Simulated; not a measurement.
## Structures of ZnP3: which is lowest?

Plane-wave DFT with scalar-relativistic PAW potentials, cutoff 420 eV, Γ-centred meshes chosen by cell and gap, Gaussian smearing with energies taken to zero width. Every cell was relaxed (cell and atoms) in a run of its own, within the symmetry of its start. Functional: PBE.

Relaxed structures (starts from databases or built by putting these elements on another compound's sites):
A. P6_3/mmc, 8 atoms in the computed cell, a = 3.817 Å, c = 12.192 Å; sites (symmetry × multiplicity) Zn -6m2 × 2, P -6m2 × 2 + 3m. × 4; start: built
B. P6_322, 8 atoms in the computed cell, a = 5.734 Å, c = 5.172 Å; sites (symmetry × multiplicity) Zn 3.2 × 2, P .2. × 6; start: built
C. Pm-3m, 4 atoms in the computed cell, a = 3.937 Å; sites (symmetry × multiplicity) Zn m-3m × 1, P 4/mm.m × 3; start: built
D. Fm-3m, 4 atoms in the computed cell, a = 6.209 Å; sites (symmetry × multiplicity) Zn m-3m × 4, P -43m × 8 + m-3m × 4; start: built

Question: Rank them by energy. Could pressure change the order?

Answer:
| structure | group | E − E(lowest) (meV/atom) | V (Å³/atom) | gap on mesh (eV) |
| --- | --- | --- | --- | --- |
| A | P6_3/mmc | 0.0 | 19.23 | 0.00 |
| B | P6_322 | 35 | 18.41 | 0.00 |
| D | Fm-3m | 198 | 14.96 | 0.00 |
| C | Pm-3m | 268 | 15.25 | 0.00 |

A is lowest, 35 meV/atom under B. B is denser by 0.82 Å³/atom, so pressure favours it: ΔE/ΔV, with ΔE in eV and 1 eV/Å³ = 160.2 GPa, gives about 7 GPa for equal enthalpy if both cells were rigid, a rough figure since the two compress differently. Without a dispersion term the weakly bound lowest cell is too large, so ΔV and this pressure are artefacts in part: a slight pressure closes the gap between layers first. Other structures may lie lower than all of these, and vibrations aren't counted.

Time and hardware: 4 timed runs behind this (PBE cell relaxation; inputs of 4 to 8 atoms) took 25 s to 4 min of wall time each, on one thread of Arm Neoverse V2. Launch command: `dft run input.yaml --threads 1 --pin off --max-ram 2560MiB --backend cpu --events-out ev --progress --plain --runs-dir out`. The hosts were shared, and the program was a development build.
